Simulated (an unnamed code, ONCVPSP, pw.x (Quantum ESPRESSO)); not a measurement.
Mn (Z = 25): does the ONCV potential hold in the solid?

| Item | Value |
| --- | --- |
| Element | Mn |
| Generator | ONCVPSP 4.0.1 |
| Type | optimised norm-conserving Vanderbilt (ONCV) |
| Functional | PBEsol |
| Relativity | scalar-relativistic |
| Frozen core | [Ne] 3s2 |
| Valence charge | 13 |
| Reference configuration | 3p6 3d5 4s1 4p1 |
| Partial waves | 4s: rc 2.50 bohr, ncon 3, nbas 8, qcut 2.4 1/bohr, 2 projectors, debl 0.6 Ha; 3p+4p: rc 1.55 bohr, ncon 5, nbas 8, qcut 9.5 1/bohr, 2 projectors; 3d: rc 1.90 bohr, ncon 4, nbas 9, qcut 7.7 1/bohr, 1 projector |
| Local potential | polynomial inside 1.45 bohr (lpopt 3, dvloc0 3 Ha) |
| Core correction | Teter function, fcfact 4, rcfact 1 |

Crystal test: sc Mn in pw.x 7.5, no spin, 14³ k-points, Fermi–Dirac smearing 0.01 Ry, cutoffs 85/340 Ry. The reference is all-electron LAPW (unnamed code) with the same functional, mesh and smearing; V0 and B0 come from Birch–Murnaghan fits to the pressures at five volumes. Errors are pseudo minus all-electron; Δ is the rms difference of the E(V) curves that follow from these fits, minima aligned, over ±6 % about the mean V0. Mesh and smearing are coarse, so the numbers serve the comparison and aren't converged zero-temperature values; the lattice is a test structure that the element need not adopt. Spin polarisation and strong correlation are left out, which matters for this element.

```tsv
V (Å³/atom)	P all-electron (GPa)	P pseudo (GPa)
10.873	13.75	22.03
11.159	6.61	14.28
11.445	0.36	7.47
11.731	-5.11	1.48
12.017	-9.90	-3.79
```

All-electron: a0 = 2.255 Å (V0 = 11.46 Å³/atom), B0 = 232.2 GPa.

Pseudopotential: mean pressure error (GPa): +7.15; a0 (Å): 2.277; a0 error (%): +0.99; B0 error (%): -3.6; Δ (meV/atom): 17.2. The largest radius (2.50 bohr) exceeds half the bond length (2.13 bohr), so the spheres overlap, which is one possible source of error among others. This is a poor potential for the solid.

**Question.** At the middle volume, how do free energy and pressure move when the wave cutoff is lowered (ecutrho kept at four times it)?

**Answer.**

```tsv
cutoff (Ry)	shift of F (meV/atom)	shift of P (GPa)
38	+9149.5	-584.51
51	+701.2	-64.11
68	+21.0	-2.90
```

The 8 pw.x runs together took about 68 s on one core of a shared server CPU.
